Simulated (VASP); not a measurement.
Here is a VASP 6.6.1 calculation.

Contents of INCAR:

```
SYSTEM = GeH4
PREC = Accurate
ENCUT = 400
EDIFF = 1E-6
ISMEAR = 0
SIGMA = 0.01
LREAL = .FALSE.
LASPH = .TRUE.
NELM = 100
ALGO = Normal
ISIF = 2
LWAVE = .FALSE.
LCHARG = .FALSE.
GGA = PS
ISYM = 0
```

The input KPOINTS:

```
Automatic mesh
0
G
  1 1 1
  0 0 0
```

Contents of POSCAR:

```
GeH4                                    
1.0
   12.8008860920      0.0000000000      0.0000000000
    0.0000000000     13.3008860920      0.0000000000
    0.0000000000      0.0000000000     13.8008860920
  Ge              H             
     1     4
Selective dynamics
Direct
     0.4999998767999969    0.5037592014000012    0.4999998775999970   F   F   F
     0.4008613225107127    0.4665038006668069    0.4490196781054359   T   T   T
     0.4770747596644963    0.5202247082167010    0.6078869314809274   T   T   T
     0.5867890547983864    0.4251503065069521    0.4888724658132680   T   T   T
     0.5352745043855119    0.6031604252847809    0.4542203304839784   T   T   T
```

Potentials or basis: VASP PAW PBE potentials, release 64 (Ge_d, H).

Launch:

```console
$ cat potpaw_PBE.64/Ge_d/POTCAR potpaw_PBE.64/H/POTCAR > POTCAR
$ mpirun -np 4 vasp_gam > vasp.out
```

Q: Predict the largest force.

A: 0.056 eV/Å.

Q: Estimate the gap between the frontier levels.

A: 7.49 eV.

Forces on the atoms (eV/Å):
```
Ge   0.000  0.000  0.000
H    0.046  0.018  0.026
H    0.011 -0.008 -0.054
H   -0.040  0.038  0.006
H   -0.017 -0.048  0.023
```

Caveat: the PAW data sets were made with another functional, which shifts forces and pressure a little. As with any semilocal functional, this PBEsol gap is likely too small.

Timing: the PBEsol single point behind this (5 atoms in its input) took 36 s of wall time on 4 MPI ranks of Intel Xeon Platinum 8488C (Sapphire Rapids). The host was shared with other jobs.
